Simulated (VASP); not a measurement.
# GaP (P6_3mc) in VASP: a series of runs

Aim: see how the results for GaP move with the level of theory and the settings. Levels: PBE, r2SCAN. Tasks: single point.

All numbers are computed with VASP 6.6.1; they aren't measurements. Logs are shortened: lines on timing, memory, paths and dates and some standing lists are left out, and cuts for length are marked.

## 1. The cell of the first run

The structure is hexagonal, space group P6_3mc (No. 186). The conventional cell has a = 3.842 Å, b = 3.842 Å, c = 6.474 Å, α = 90.00°, β = 90.00°, γ = 120.00°. Ga (site symmetry 3m) has 4 P at 2.37 to 2.41 Å as nearest neighbours. P (site symmetry 3m) is surrounded by 4 Ga at 2.37 to 2.41 Å.

The cell was built by a generator and needn't be a form met in nature.

## 2. Single point, PBE (uniaxial_z strain +2.2%)

Contents of INCAR:

```
ALGO     = Fast           # electronic algorithm
EDIFF    = 1E-6           # SCF threshold, eV
ENCUT    = 520            # plane-wave cutoff, eV
GGA      = PE             # functional
ISIF     = 2              # what is computed and relaxed
ISMEAR   = -1             # smearing method
LASPH    = T              # aspherical terms in the spheres
LCHARG   = F              # write CHGCAR
LREAL    = F              # projectors in reciprocal space
LWAVE    = F              # write WAVECAR
NBANDS   = 26             # bands
NELM     = 100            # most SCF steps
PREC     = Accurate       # precision mode
SIGMA    = 0.02           # smearing width, eV
```

Contents of KPOINTS:

```
k-points
0
Gamma
  12 12 4
```

Contents of POSCAR:

```
GaP
1.0
    3.8421141791      0.0000000000      0.0000000000
   -1.9210570896      3.3273684833      0.0000000000
    0.0000000000      0.0000000000      6.4744997084
Ga P
2 2
Direct
    0.3333333333      0.6666666667      0.0017396478
    0.6666666667      0.3333333333      0.5017396478
    0.3333333333      0.6666666667      0.3732603522
    0.6666666667      0.3333333333      0.8732603522
```

Potentials or basis: VASP PAW PBE potentials, release 64 (Ga_d, P).

The run is started by

```bash
> cat potpaw_PBE.64/Ga_d/POTCAR potpaw_PBE.64/P/POTCAR > POTCAR
> mpirun -np 1 vasp_std > vasp.out
```

OUTCAR:

```text
EDIFF = 1E-6
   ENCUT = 520
   GGA = PE
   ISIF = 2
   ISMEAR = -1
   LASPH = T
   LREAL = F
   NELM = 100
   PREC = Accurate

 ion  position               nearest neighbor table
   1  0.333  0.667  0.002-   4 2.37   4 2.37   4 2.37   3 2.41
   2  0.667  0.333  0.502-   3 2.37   3 2.37   3 2.37   4 2.41
   3  0.333  0.667  0.373-   2 2.37   2 2.37   2 2.37   1 2.41
   4  0.667  0.333  0.873-   1 2.37   1 2.37   1 2.37   2 2.41

  LATTYP: Found a hexagonal cell.
 ALAT       =     3.8421141791
 C/A-ratio  =     1.6851398492

  Lattice vectors:

 A1 = (   3.8421141791,   0.0000000000,   0.0000000000)
 A2 = (  -1.9210570896,   3.3273684833,   0.0000000000)
 A3 = (   0.0000000000,   0.0000000000,   6.4744997084)

Analysis of symmetry for initial positions (statically):
=====================================================================
 Subroutine PRICEL returns:
 Original cell was already a primitive cell.

 Routine SETGRP: Setting up the symmetry group for a
 hexagonal supercell.

 Subroutine GETGRP returns: Found 12 space group operations
 (whereof  6 operations were pure point group operations)
 out of a pool of 24 trial point group operations.

The static configuration has the point symmetry C_3v.
 The point group associated with its full space group is C_6v.

Analysis of symmetry for dynamics (positions and initial velocities):
=====================================================================
 Subroutine PRICEL returns:
 Original cell was already a primitive cell.

 Routine SETGRP: Setting up the symmetry group for a
 hexagonal supercell.

 Subroutine GETGRP returns: Found 12 space group operations
 (whereof  6 operations were pure point group operations)
 out of a pool of 24 trial point group operations.

The dynamic configuration has the point symmetry C_3v.
 The point group associated with its full space group is C_6v.

 Subroutine INISYM returns: Found 12 space group operations
 (whereof  6 operations are pure point group operations),
 and found     1 'primitive' translations

----------------------------------------------------------------------------------------

                                     Primitive cell

  volume of cell :      82.7708

  direct lattice vectors                    reciprocal lattice vectors
     3.842114179  0.000000000  0.000000000     0.260273369  0.150268899  0.000000000
    -1.921057090  3.327368483  0.000000000     0.000000000  0.300537799  0.000000000
     0.000000000  0.000000000  6.474499708     0.000000000  0.000000000  0.154452088

  length of vectors
     3.842114179  3.842114179  6.474499708     0.300537799  0.300537799  0.154452088

  position of ions in fractional coordinates (direct lattice)
     0.333333333  0.666666667  0.001739648
     0.666666667  0.333333333  0.501739648
     0.333333333  0.666666667  0.373260352
     0.666666667  0.333333333  0.873260352

  ion indices of the primitive-cell ions
   primitive index   ion index
                 1           1
                 2           2
                 3           3
                 4           4

----------------------------------------------------------------------------------------

 KPOINTS: k-points

Automatic generation of k-mesh.
 Grid dimensions read from file:
 generate k-points for:   12   12    4

 Generating k-lattice:

  Cartesian coordinates                     Fractional coordinates (reciprocal lattice)
     0.021689447  0.012522408  0.000000000     0.083333333  0.000000000  0.000000000
     0.000000000  0.025044817  0.000000000     0.000000000  0.083333333  0.000000000
     0.000000000  0.000000000  0.038613022     0.000000000  0.000000000  0.250000000

  Length of vectors
     0.025044817  0.025044817  0.038613022

  Shift w.r.t. Gamma in fractional coordinates (k-lattice)
     0.000000000  0.000000000  0.000000000

 Subroutine IBZKPT returns following result:
 ===========================================

 Found     57 irreducible k-points:

 Following reciprocal coordinates:
            Coordinates               Weight
  0.000000  0.000000  0.000000      1.000000
  0.083333  0.000000  0.000000      6.000000
  0.166667  0.000000  0.000000      6.000000
  0.250000 -0.000000  0.000000      6.000000
  0.333333  0.000000  0.000000      6.000000
  0.416667  0.000000  0.000000      6.000000
[... 16 lines left out ...]
  0.250000 -0.000000  0.250000     12.000000
  0.333333  0.000000  0.250000     12.000000
 [... further k-points ...]
   k-points           NKPTS =     57   k-points in BZ     NKDIM =     57   number of bands    NBANDS=     26
   number of dos      NEDOS =    301   number of ions     NIONS =      4
   total plane-waves  NPLWV =  43200
   dimension x,y,z NGX =    30 NGY =   30 NGZ =   48
   dimension x,y,z NGXF=    60 NGYF=   60 NGZF=   96
   ions per type =               2   2
   NGX,Y,Z   is equivalent  to a cutoff of  12.98, 12.98, 12.32 a.u.
   NGXF,Y,Z  is equivalent  to a cutoff of  25.96, 25.96, 24.65 a.u.
 SYSTEM =  unknown system
   PREC   = accura    normal or accurate (medium, high low for compatibility)
   ISTART =      0    job   : 0-new  1-cont  2-samecut
   ICHARG =      2    charge: 1-file 2-atom 10-const
   ISPIN  =      1    spin polarized calculation?
   LNONCOLLINEAR =      F non collinear calculations
   LSORBIT =      F    spin-orbit coupling
   LASPH  =      T    aspherical Exc in radial PAW
   ENCUT  =  520.0 eV  38.22 Ry    6.18 a.u.   7.14  7.14 12.04*2*pi/ulx,y,z
   NELM   =    100;   NELMIN=  2; NELMDL= -5     # of ELM steps
   EDIFF  = 0.1E-05   stopping-criterion for ELM
   LREAL  =      F    real-space projection
   EDIFFG = 0.1E-04   stopping-criterion for IOM
   NSW    =      0    number of steps for IOM
   IBRION =     -1    ionic relax: 0-MD 1-quasi-New 2-CG
   NFREE  =      0    steps in history (QN), initial steepest desc. (CG)
   ISIF   =      2    stress and relaxation
   ISYM   =      2    0-nonsym 1-usesym 2-fastsym
   POTIM  = 0.5000    time-step for ionic-motion
   TEBEG  =    0.0;   TEEND  =   0.0 temperature during run
   PSTRESS=    0.0 pullay stress
   NELECT =      36.0000    total number of electrons
   NUPDOWN=      -1.0000    fix difference up-down
   EMIN   =  10.00;   EMAX   =-10.00  energy-range for DOS
   EFERMI =   0.00;   METHOD = LEGACY
   ISMEAR =    -1;   SIGMA  =   0.02  broadening in eV -4-tet -1-fermi 0-gaus
   EFERMI_NEDOS =   21; number of points for ismear=-14 and -15
   IALGO  =     68    algorithm
   IMIX   =      4    mixing-type and parameters
     AMIX     =   0.40;   BMIX     =  1.00
     AMIX_MAG =   1.60;   BMIX_MAG =  1.00
  volume/ion in A,a.u.               =      20.69       139.64
  Fermi-wavevector in a.u.,A,eV,Ry     =   1.240366  2.343952 20.932671  1.538508
  Thomas-Fermi vector in A             =   2.374810
   LORBIT       =      0    0 simple, 1 ext, 2 COOP (PROOUT), +10 PAW based schemes
   GGA     = PE    functional components
   LHFCALC =     F    Hartree Fock is set to
   AEXX    =    0.0000 exact exchange contribution
   IVDW    =     0    specifies the selected vdW correction
   LEPSILON=     F    determine dielectric tensor
   LRPA    =     F    only Hartree local field effects (RPA)
 non-spin polarized calculation
 RMM-DIIS sequential band-by-band and
  energy-cutoff  :      520.00
  volume of cell :       82.77
 maximum number of plane-waves:      2246
 NGX is ok and might be reduce to    30
   NGX = 15   NGY = 15   NGZ = 25

 number of electron      36.0000000 magnetization

 Free energy of the ion-electron system (eV)
  ---------------------------------------------------
  ext. energy  EPLUGINS =         0.00000000
  ---------------------------------------------------
  free energy    TOTEN  =       -18.20507122 eV

  energy without entropy =      -18.20507122  energy(sigma->0) =      -18.20507122

 E-fermi :   4.9735     XC(G=0):  -9.7306

 val. band max:        4.5695454668   @ k =   0.0000   0.0000   0.0000
 cond. band min:       6.0787246608   @ k =   0.0000   0.0000   0.0000
 fundamental gap:      1.5091791939
 Fermi energy:         4.9735047563

 k-point     1 :       0.0000    0.0000    0.0000
  band No.  band energies     occupation
      1     -10.1591      2.00000
      2     -10.0903      2.00000
      3     -10.0882      2.00000
      4     -10.0882      2.00000
      5     -10.0754      2.00000
      6     -10.0754      2.00000
[... 18 lines left out ...]
     25      10.0529      0.00000
     26      12.5726      0.00000

 k-point     2 :       0.0833    0.0000    0.0000
  band No.  band energies     occupation
      1     -10.1617      2.00000
      2     -10.0946      2.00000
      3     -10.0882      2.00000
      4     -10.0861      2.00000
      5     -10.0727      2.00000
      6     -10.0726      2.00000
[... 18 lines left out ...]
     25      10.3326      0.00000
     26      11.9476      0.00000

 k-point     3 :       0.1667    0.0000    0.0000
  band No.  band energies     occupation
      1     -10.1689      2.00000
      2     -10.1110      2.00000
      3     -10.0829      2.00000
      4     -10.0806      2.00000
      5     -10.0656      2.00000
      6     -10.0647      2.00000
[... 18 lines left out ...]
     25      11.0764      0.00000
     26      11.0812      0.00000

 k-point     4 :       0.2500   -0.0000    0.0000
  band No.  band energies     occupation
      1     -10.1787      2.00000
      2     -10.1320      2.00000
      3     -10.0764      2.00000
      4     -10.0744      2.00000
      5     -10.0562      2.00000
      6     -10.0539      2.00000
[... 18 lines left out ...]
     25      11.7790      0.00000
     26      12.1806      0.00000

 k-point     5 :       0.3333    0.0000    0.0000
  band No.  band energies     occupation
      1     -10.1882      2.00000
      2     -10.1521      2.00000
      3     -10.0704      2.00000
      4     -10.0697      2.00000
      5     -10.0475      2.00000
      6     -10.0436      2.00000
[... 18 lines left out ...]
     25      12.0246      0.00000
     26      13.2469      0.00000

 k-point     6 :       0.4167    0.0000    0.0000
  band No.  band energies     occupation
      1     -10.1948      2.00000
      2     -10.1665      2.00000
      3     -10.0672      2.00000
      4     -10.0665      2.00000
      5     -10.0417      2.00000
      6     -10.0362      2.00000
[... 427 lines left out ...]
 k-point    21 :       0.0833    0.0000    0.2500
  band No.  band energies     occupation
      1     -10.1526      2.00000
      2     -10.1065      2.00000
      3     -10.0845      2.00000
      4     -10.0844      2.00000
      5     -10.0750      2.00000
      6     -10.0747      2.00000
[... 18 lines left out ...]
     25       9.9659      0.00000
     26      12.7605      0.00000

 k-point    22 :       0.1667    0.0000    0.2500
  band No.  band energies     occupation
      1     -10.1610      2.00000
      2     -10.1208      2.00000
      3     -10.0793      2.00000
      4     -10.0786      2.00000
      5     -10.0679      2.00000
      6     -10.0671      2.00000
[... 18 lines left out ...]
     25      10.6870      0.00000
     26      11.6847      0.00000

 k-point    23 :       0.2500   -0.0000    0.2500
  band No.  band energies     occupation
      1     -10.1721      2.00000
      2     -10.1394      2.00000
      3     -10.0729      2.00000
      4     -10.0716      2.00000
      5     -10.0587      2.00000
      6     -10.0574      2.00000
[... 18 lines left out ...]
     25      11.6829      0.00000
     26      11.8138      0.00000

 k-point    24 :       0.3333    0.0000    0.2500
  band No.  band energies     occupation
      1     -10.1828      2.00000
      2     -10.1574      2.00000
      3     -10.0675      2.00000
      4     -10.0660      2.00000
      5     -10.0503      2.00000
      6     -10.0492      2.00000
[... 18 lines left out ...]
     25      12.5997      0.00000
     26      12.7994      0.00000

 [... further k-points ...]

------------------------ aborting loop because EDIFF is reached ----------------------------------------

  FORCE on cell =-STRESS in cart. coord.  units (eV):
  Direction    XX          YY          ZZ          XY          YZ          ZX
  --------------------------------------------------------------------------------------
  -------------------------------------------------------------------------------------
  Total        0.9116210      0.9116210     -0.7936735     -0.0000000      0.0000000      0.0000000
  in kB       17.6460507     17.6460507    -15.3629664     -0.0000000      0.0000000      0.0000000
  external PRESSURE =       6.6430450 kB  Pullay stress =       0.0000000 kB

 VOLUME and BASIS-vectors are now :
 -----------------------------------------------------------------------------
  energy-cutoff  :      520.00
  volume of cell :       82.77
      direct lattice vectors                 reciprocal lattice vectors
     3.842114179  0.000000000  0.000000000     0.260273369  0.150268899  0.000000000
    -1.921057090  3.327368483  0.000000000     0.000000000  0.300537799  0.000000000
     0.000000000  0.000000000  6.474499708     0.000000000  0.000000000  0.154452088

 POSITION                                       TOTAL-FORCE (eV/Angst)
 -----------------------------------------------------------------------------------
     -0.00000      2.21825      0.01126         0.000000      0.000000      0.013776
      1.92106      1.10912      3.24851        -0.000000      0.000000      0.013776
     -0.00000      2.21825      2.41667        -0.000000      0.000000     -0.013776
      1.92106      1.10912      5.65392        -0.000000      0.000000     -0.013776
 -----------------------------------------------------------------------------------
    total drift:                               -0.000001     -0.000001     -0.001162

  FREE ENERGIE OF THE ION-ELECTRON SYSTEM (eV)
  ---------------------------------------------------
  free  energy   TOTEN  =       -18.2050712156 eV

  energy  without entropy=      -18.2050712156  energy(sigma->0) =      -18.20507122
```

It took 77 s on 1 thread of Intel Xeon 6975P-C (Granite Rapids), shared host; peak memory 0.26 GiB.

What came out:

```
Free energy            : -18.2051 eV
Pressure               : 0.7 GPa
Largest force          : 0.014 eV/Å
Band gap on the k mesh : 1.51 eV, direct
```

Forces in eV/Å, atoms in the order of the input:
```
Ga   0.000  0.000  0.014
Ga   0.000  0.000  0.014
P    0.000  0.000 -0.014
P    0.000  0.000 -0.014
```

Stress tensor (GPa, compression positive):
```
 1.76  0.00  0.00
 0.00  1.76  0.00
 0.00  0.00 -1.54
```

A k mesh can miss the band edges.

(Continued in part 2 of 2.)
